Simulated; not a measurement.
# ZnGe₂N₃: computed properties

Method: DFT PBE, scalar-relativistic, plane waves, PAW.

Cutoff 420 eV; k points 6×6×10 on the computed 6-atom cell (Γ-centred); Gaussian smearing, width 0.10 eV; no spin polarisation.

The structure is relaxed at this level of theory with its symmetry kept, and needn't be the ground state of this composition.

```cif
data_structure
_symmetry_space_group_name_H-M 'P 1'
_symmetry_Int_Tables_number 1
_cell_length_a 5.9987
_cell_length_b 5.9987
_cell_length_c 3.6858
_cell_angle_alpha 90.000
_cell_angle_beta 90.000
_cell_angle_gamma 120.000
_cell_volume 114.86
loop_
_atom_site_label
_atom_site_type_symbol
_atom_site_fract_x
_atom_site_fract_y
_atom_site_fract_z
_atom_site_occupancy
Zn1 Zn 0.00000 0.00000 0.00000 1
Ge1 Ge 0.33333 0.66667 0.50000 1
Ge2 Ge 0.66667 0.33333 0.50000 1
N1 N 0.50000 0.00000 0.50000 1
N2 N 0.00000 0.50000 0.50000 1
N3 N 0.50000 0.50000 0.50000 1
```

(1) Formation energy from the elements' standard states (uncorrected)?

(2) Kohn–Sham band gap?

(3) Density of states at the Fermi level?

(4) Orbital (Löwdin) character within 0.5 eV of the Fermi level?

(5) Bader charge by site (e)?

Spin polarisation was left out, and a magnetic state may lie lower.

## Answers

(1) +1.093 eV/atom.

(2) none (metal).

(3) 9.4 states/eV per cell.

(4) N 2p 65 %, Zn 4s 32 %.

(5) Zn (1 in the cell) 0.45, Ge (2 in the cell) 2.01, N (3 in the cell) -1.49.

Another cell of ZnGe2N3 relaxed alike, in P-3m1, lies 0.71 eV/atom lower, so this cell isn't the stable form at this level.

The cell was found from a structure generator's guess, not taken from experiment. Löwdin shares on free-atom orbitals overweight diffuse shells.

Wall time of the runs with 6 atoms in the input, where recorded: PBE cell relaxation (2 runs), 14 to 24 s each; PBE single point, 64 s. They ran on one thread of Intel Xeon 6975P-C (Granite Rapids). Launch command: `dft run input.yaml --threads 1 --pin off --max-ram 2560MiB --backend cpu --events-out ev --progress --plain --runs-dir out`. Each time covers all that its run computed. The hosts were shared with other jobs. The program was a development build.
